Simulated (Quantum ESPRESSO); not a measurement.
The system is TiSe.

```xyz
2
Lattice="0.0000 3.1030 3.1030 3.1030 0.0000 3.1030 3.1030 3.1030 0.0000" Properties=species:S:1:pos:R:3 pbc="T T T"
Ti    0.0000    0.0000    0.0000
Se    1.5515    1.5515    1.5515
```

The cell comes from a database or a generator and needn't be the stable form of this composition.

Alike in all runs: program Quantum ESPRESSO 7.5; functional PBE; potentials or basis SSSP 1.3 efficiency PBE; cutoff 748 eV; density cutoff 5987 eV; k mesh 5 × 5 × 5; occupations gaussian, width 0.05 eV; hubbard terms Ti d U = 7 eV.

Starts and where they ended:

| start | free energy over the lowest (meV/atom) | net moment (μB) | site or absolute moments (μB) | gap |
| --- | --- | --- | --- | --- |
| collinear spin, zero start; state nm spin; fixed moment 0; occupations atomic | 445.3 | 0.00 | - | - |
| collinear spin, ferromagnetic start of up to 2 μB; state fm; occupations atomic | 0.0 | 2.00 | Ti +1.67; Se -0.19 | none (metal or under the smearing width) |
| no spin polarisation; state nm; occupations atomic | 445.3 | - | - | none (metal or under the smearing width) |

Allowing spin polarisation gains 445 meV/atom. Runs with fixed or held moments lie higher by the price of the constraint. A still lower state may exist.

Caveats: U without spin polarisation on a metal has little footing (some runs); the total moment is fixed, so each spin has its own Fermi level (some runs).

Timing: 3 timed runs behind this (PBE+U single point; inputs of 2 atoms) needed 11 to 20 s of wall time each, on 2 MPI ranks of Arm Neoverse V2. Launch command: `OMP_NUM_THREADS=1 mpirun -n 2 pw.x -nk 2 -in pw.in > pw.out`. The hosts were shared, so the times are rough.
